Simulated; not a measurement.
Is this Mg2TiN2 structure a true minimum?

The structure comes from a generated guess, relaxed at this level; another structure or a mixture of phases may lie lower.

Theory: DFT PBE, scalar-relativistic, plane waves, PAW. Plane waves to 420 eV, a k mesh through Γ of 12×12×4 on the computed 5-atom cell and Gaussian smearing (0.10 eV); no spin polarisation.

The cell below (5 atoms, space group P-3m1 (No. 164)) is relaxed within its symmetry.

```xyz
5
Lattice="3.0523 0.0000 0.0000 -1.5261 2.6434 0.0000 0.0000 0.0000 7.5893" Properties=species:S:1:pos:R:3 pbc="T T T"
Mg    1.5261    0.8811    6.2282
Mg    0.0000    1.7622    1.3611
Ti    0.0000    0.0000    3.7946
N     1.5261    0.8811    2.6059
N     0.0000    1.7622    4.9833
```

For the test a repeat of it with 10 atoms (edges 3.05, 5.29, 7.59 Å) was strained at random (σ = 1.5 % a component), the atoms were moved at random (σ = 0.10 Å), and all was relaxed again on a coarse 8×4×4 mesh (in the run’s order of axes) with 0.20 eV smearing, with no symmetry imposed.

Problem. Is the structure stable against such a distortion?

Solution. It returns, within 1 meV/atom of the unmoved cell on that mesh and with the same symmetry when read at 0.1 Å (C2/m at 0.01 Å, so small strains and shifts remain). No instability shows in this cell; modes of other wave vectors, which need another repeat, aren't tested.

Wall times, where recorded: PBE single point (10 atoms), 15 s; PBE cell relaxation (2 runs, 5 to 10 atoms), 41 s to 4.3 min each. They ran on one thread of Intel Xeon at 2.7 GHz. Launch command: `dft run input.yaml --threads 1 --pin off --max-ram 2560MiB --backend cpu --events-out ev --progress --plain --runs-dir out`. Each time covers all that its run computed. The hosts were shared, so the times are rough. The program was a development build.
